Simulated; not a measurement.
Ga4BiAs3 on the sites of Y4SiS3 (No. 139): a relaxation of cell and atoms in a plane-wave code (PBEsol). The starting cell was estimated from covalent radii.

```yaml
crystal:
  lattice:
    - [-2.96131267, 2.96131267, 5.9495767]
    - [2.96131267, -2.96131267, 5.9495767]
    - [2.96131267, 2.96131267, -5.9495767]
  atoms:
    - { symbol: Ga, position: [0.75309743, 0.75309743, 0.0] }
    - { symbol: Ga, position: [0.24690257, 0.24690257, 0.0] }
    - { symbol: Ga, position: [0.0, 0.5, 0.5] }
    - { symbol: Ga, position: [0.5, 0.0, 0.5] }
    - { symbol: Bi, position: [0.0, 0.0, 0.0] }
    - { symbol: As, position: [0.5, 0.5, 0.0] }
    - { symbol: As, position: [0.25, 0.75, 0.5] }
    - { symbol: As, position: [0.75, 0.25, 0.5] }
kpoints:
  mp_grid: { grid: [6, 6, 6] }
hamiltonian:
  xc: pbesol
scf:
  occupations: { method: fermi_dirac, width: 0.03 }
relax:
  f_tol: 0.01
  cell: {}
  max_steps: 120
output:
  write_density: true
  write_potential: true
  elf: true
  volumetric_format: npy
```

The output follows, shortened, with numbered blanks.
```
Pseudopotential: Ga, paw, valence charge 13, recommended cutoff 420 eV (normal)
Pseudopotential: Bi, paw, valence charge 15, recommended cutoff 420 eV (normal)
Pseudopotential: As, paw, valence charge 15, recommended cutoff 420 eV (normal)
Functional definition: PBEsol
Crystal: 8 atoms, lattice volume = 208.696 Å³
[1]
Bands: 68, of which v1, the nominal top of the filled ones, is band 56 counted from 1 (55 counted from 0)
Symmetry: 16 space group operations
Space group: I4/mmm (ITA 139)
k-points: 30 of 216
preconditioner: auto → Kerker (q_TF=auto, 2.459 Å⁻¹)  [metal: Δε(μ)=0.016 eV  σ=0.030 eV  ℏωp=23.3 eV]
relax step 1: F+E_penalty+E_count = -41651.55970755 eV  max|allowed force component| = 6.776e-1 eV/Å  Δτ_max = 0.0000 Å  P = -9.671 GPa  Ω = 208.696 Å³
--- Relaxed structure (6 steps of the walk, 6 accepted, 1 SCFs on fresh bases) ---
[2]
```

Problem. Fill in the blanks. They hold the relaxed structure, cutoff and plane waves at Γ.

Solution.
```
[1]
Basis set: ecut = 420 eV, 4067 PW (Γ)
[2]
  F+E_penalty+E_count = -41653.53983723 eV   max|allowed force component| = 6.504e-4 eV/Å
  cell:  # Å, volume = 163.8411 Å³
    - [-2.732563, 2.732563, 5.485578]
    - [2.732563, -2.732563, 5.485578]
    - [2.732563, 2.732563, -5.485578]
  atoms:
    - { symbol: Ga, position: [0.731479, 0.731479, 0.000000] }
    - { symbol: Ga, position: [0.268521, 0.268521, 0.000000] }
    - { symbol: Ga, position: [0.000000, 0.500000, 0.500000] }
    - { symbol: Ga, position: [0.500000, 0.000000, 0.500000] }
    - { symbol: Bi, position: [0.000000, 0.000000, 0.000000] }
    - { symbol: As, position: [0.500000, 0.500000, 0.000000] }
    - { symbol: As, position: [0.250000, 0.750000, 0.500000] }
    - { symbol: As, position: [0.750000, 0.250000, 0.500000] }
```
Only the leading digits can be foreseen; the rest is this run's record.

Command: `dft run input.yaml --threads 4 --pin off --max-ram 4608MiB --backend cpu --events-out ev --progress --plain --runs-dir out`. Wall time 67 s on 4 threads of AMD EPYC 7R43 64-Core Processor (Zen 3) (shared host), load about 0.6 per core; peak host memory 0.98 GiB.

The structure was generated, not taken from experiment, and needn't be the ground state; spin polarisation is off.

Where bands overlap, v1 and c1 are numbered by the electron count and aren't everywhere filled or empty.
